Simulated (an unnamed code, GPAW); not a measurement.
## A script for GeSe₂ (PBE in single-zeta orbitals)

These are simulated results from GPAW 26.7.0, not measurements. The cell was built from a prototype and was relaxed with r2SCAN in plane waves (unnamed code). It may be hypothetical. It is a single sheet, repeated along a and b, with vacuum along c. All runs are without spin polarisation.

The sheet's in-plane cell has a = 3.605 Å, b = 3.605 Å (γ = 120.0°), and its outermost atoms lie 2.98 Å apart along the normal. Ge has 6 Se at 2.56 Å; Se has 3 Ge at 2.56 Å.

The basis is minimal: single zeta, one radial function for each shell that the log's basis lists. It describes the filled bands fairly and the empty ones poorly.

The script, run.py:

```python
import json
from ase import Atoms
from gpaw import GPAW, PW, FermiDirac

atoms = Atoms(['Ge', 'Se', 'Se'],
              cell=[[3.60549968, 0.0, 0.0], [-1.80274984, 3.12245432, 0.0], [0.0, 0.0, 29.60692339]],
              scaled_positions=[[0.0, 0.0, 0.303982953], [0.333333333, 0.666666667, 0.354234448], [0.666666667, 0.333333333, 0.253731458]],
              pbc=True)
calc = GPAW(mode='lcao', basis='sz(dzp)', h=0.2, xc='PBE', kpts={'size': (6, 6, 1), 'gamma': True},
            occupations=FermiDirac(0.02), maxiter=100, legacy_gpaw=True, txt='gpaw.txt')
atoms.calc = calc
res = {'energy': atoms.get_potential_energy(force_consistent=True)}
res['electrons'] = calc.get_number_of_electrons()
res['k'] = calc.get_ibz_k_points().tolist()
res['levels'] = [calc.get_eigenvalues(kpt=i).tolist() for i in range(len(res['k']))]
points = [[0.0, 0.0, 0.0], [0.5, 0.0, 0.0], [0.333333, 0.333333, 0.0], [0.15, 0.0, 0.0]]
bands = calc.fixed_density(kpts=points, symmetry='off', txt='bands.txt')
res['points'] = [bands.get_eigenvalues(kpt=i).tolist() for i in range(len(points))]
json.dump(res, open('results.json', 'w'))
print('free energy (eV):', round(res['energy'], 5))
```

Command: `python run.py`.

The log gpaw.txt, trimmed of paths, versions and times, then the last line on the terminal. An iter line gives the energy in eV and the logarithms of the changes of orbitals (plane waves alone) and density (c: converged):

```
___ ___ ___ _ _ _
 |   |   |_  | | | |

 | | | | | . | | | |

 |__ |  _|___|_____|  26.7.0
 |___|_|

Input parameters:
  basis: sz(dzp)
  h: 0.2
  kpts: {gamma: True,
         size: (6, 6, 1)}
  maxiter: 100
  mode: lcao
  occupations: {fixmagmom: False,
                name: fermi-dirac,
                width: 0.02}
  xc: PBE

System changes: positions, numbers, cell, pbc, initial_charges, initial_magmoms

Initialize ...

species:
  Ge:
    name:    Germanium
    Z:       32.0
    valence: 4
    core:    28
    charge:  0.0  # [|e|]
    compensation charges:
      type: gauss
      rc: 0.32  # [Å]
      lmax: 2
    cutoffs:
      filter: 1.77  # [Å]
      core: 3.42  # [Å]
    projectors
    | kind |    occ | energy [eV] | rcut [Å] |

    |------|--------|-------------|----------|

    |   4s |  2.000 |     -11.726 |    1.005 |

    |   4p |  2.000 |      -3.896 |    1.005 |

    |    s |        |      15.485 |    1.005 |

    |    p |        |      23.315 |    1.005 |

    |    d |        |       0.000 |    1.005 |

    LCAO basis set for Ge:
      Name: sz(dzp)
      Number of radial functions: 2
      Number of spherical harmonics: 4
        l=0, rc=6.6406 Bohr: 4s-sz confined orbital
        l=1, rc=8.9688 Bohr: 4p-sz confined orbital
      Number of RI-basis functions 0

  Se:
    name:    Selenium
    Z:       34.0
    valence: 6
    core:    28
    charge:  0.0  # [|e|]
    compensation charges:
      type: gauss
      rc: 0.27  # [Å]
      lmax: 2
    cutoffs:
      filter: 1.77  # [Å]
      core: 2.67  # [Å]
    projectors
    | kind |    occ | energy [eV] | rcut [Å] |

    |------|--------|-------------|----------|

    |   4s |  2.000 |     -17.277 |    0.847 |

    |   4p |  4.000 |      -6.512 |    1.005 |

    |    s |        |       9.935 |    0.847 |

    |    p |        |      20.699 |    1.005 |

    |    d |        |       0.000 |    0.847 |

    LCAO basis set for Se:
      Name: sz(dzp)
      Number of radial functions: 2
      Number of spherical harmonics: 4
        l=0, rc=5.7344 Bohr: 4s-sz confined orbital
        l=1, rc=7.2656 Bohr: 4p-sz confined orbital
      Number of RI-basis functions 0

Reference energy: -189304.702114  # eV

Spin-paired calculation

Convergence criteria:
 Maximum [total energy] change in last 3 cyles: 0.0005 eV / valence electron
 Maximum integral of absolute [dens]ity change: 0.0001 electrons / valence electron
 Maximum integral of absolute [eigenst]ate change: 4e-08 eV^2 / valence electron
 Maximum number of scf [iter]ations: 100
 (Square brackets indicate name in SCF output, whereas a 'c' in
 the SCF output indicates the quantity has converged.)

Symmetries present (total): 2

  ( 1  0  0)  (-1  0  0)
  ( 0  1  0)  ( 1  1  0)
  ( 0  0  1)  ( 0  0  1)

36 k-points: 6 x 6 x 1 Monkhorst-Pack grid + [1/12,1/12,0.000000]
13 k-points in the irreducible part of the Brillouin zone
       k-points in crystal coordinates                weights
   0:     0.00000000    0.00000000    0.00000000          1/36
   1:     0.00000000    0.16666667    0.00000000          2/36
   2:     0.00000000    0.33333333    0.00000000          2/36
   3:     0.00000000    0.50000000    0.00000000          1/36
   4:     0.16666667    0.00000000    0.00000000          4/36
   5:     0.16666667    0.16666667    0.00000000          4/36
   6:     0.16666667    0.50000000    0.00000000          4/36
   7:     0.33333333   -0.16666667    0.00000000          2/36
   8:     0.33333333    0.00000000    0.00000000          4/36
   9:     0.33333333    0.33333333    0.00000000          2/36
          ...
  12:     0.50000000    0.50000000    0.00000000          2/36

Wave functions: LCAO
  Diagonalizer: Serial LAPACK
  Atomic Correction: dense with blas
  Data-type: complex

Occupation numbers: Fermi-Dirac:
  width: 0.0200  # eV

Eigensolver
   LCAO using direct dense diagonalizer

Densities:
  Coarse grid: 16*16*148 grid
  Fine grid: 32*32*296 grid
  Total Charge: 0.000000

Density mixing:
  Method: separate
  Backend: msr1
  Linear mixing parameter: 0.05
  old densities: 10
  Width of damping distribution: 1.1
  Damping of long wavelength oscillations: 20

Hamiltonian:
  XC and Coulomb potentials evaluated on a 32*32*296 grid
  Using the PBE Exchange-Correlation functional
  Interpolation: tri-quintic (5. degree polynomial)
  Poisson solver: FastPoissonSolver using
    Stencil: 8*3+1=25 point O(h^6) finite-difference Laplacian
    FFT axes: [np.int64(0), np.int64(1), np.int64(2)]
    FST axes: []

XC parameters: PBE with 2 nearest neighbor stencil

Total number of cores used: 1

Number of atoms: 3
Number of atomic orbitals: 12
Number of bands in calculation: 12
Number of valence electrons: 16
Bands to converge: occupied
Positions:
   0 Ge     0.000000    0.000000    9.000000    ( 0.0000,  0.0000,  0.0000)
   1 Se    -0.000000    2.081636   10.487792    ( 0.0000,  0.0000,  0.0000)
   2 Se     1.802750    1.040818    7.512208    ( 0.0000,  0.0000,  0.0000)

Unit cell:
           periodic     x           y           z      points  spacing
  1. axis:    yes    3.605500    0.000000    0.000000    16     0.1952
  2. axis:    yes   -1.802750    3.122454    0.000000    16     0.1952
  3. axis:    yes    0.000000    0.000000   29.606923   148     0.2000

  Lengths:   3.605500   3.605500  29.606923
  Angles:   90.000000  90.000000 120.000000

Effective grid spacing dv^(1/3) = 0.2064

iter:   1   -10.197877        c
iter:   2   -10.057250        c -1.10
iter:   3    -9.614866        c -1.16
iter:   4    -9.603477        c -1.69
iter:   5    -9.600888        c -2.01
iter:   6    -9.600800c       c -2.96
iter:   7    -9.600796c       c -3.36
iter:   8    -9.600790c       c -3.59
iter:   9    -9.600790c       c -4.47c

Converged after 9 iterations.

Energy contributions relative to reference atoms: (reference = -189304.702114)

Kinetic:        +46.102159
Potential:      -40.757861
External:        +0.000000
XC:             -15.045987
Entropy (-ST):   -0.000084
Local:           +0.100941
SIC:             +0.000000
--------------------------
Free energy:     -9.600832
Extrapolated:    -9.600790

Showing only first 2 kpts
 Kpt  Band  Eigenvalues  Occupancy
  0     6     -3.81737    1.99999
  0     7     -3.81571    1.99999
  0     8     -2.51373    0.00000
  0     9     -0.54334    0.00000

  1     6     -4.71976    2.00000
  1     7     -3.70604    1.99838
  1     8     -1.80088    0.00000
  1     9      0.21533    0.00000

Fermi level: -3.56374

Gap: 0.271 eV
Transition (v -> c):
  (s=0, k=1, n=7, [0.00, 0.17, 0.00]) -> (s=0, k=12, n=8, [0.50, 0.50, 0.00])
Direct/indirect transitions are different
Direct gap: 0.760 eV
Transition at: (s=0, k=12, n=7, [0.50, 0.50, 0.00])

free energy (eV): -9.60083
```

The gap in the log is over the mesh alone; results.json adds the listed points. PBE in single-zeta orbitals gives a gap of 0.26 eV. On the same cell, plane-wave PBE (unnamed code, 12×12×1 k points and the special points) gives a level spacing of 0.01 eV, too small to call a gap and r2SCAN a gap of 0.23 eV; on shared hosts these took about 14 and 35 core-seconds on the 3-atom cell. Semilocal gaps usually lie below measured ones.

The runs are scalar-relativistic, without spin-orbit coupling.
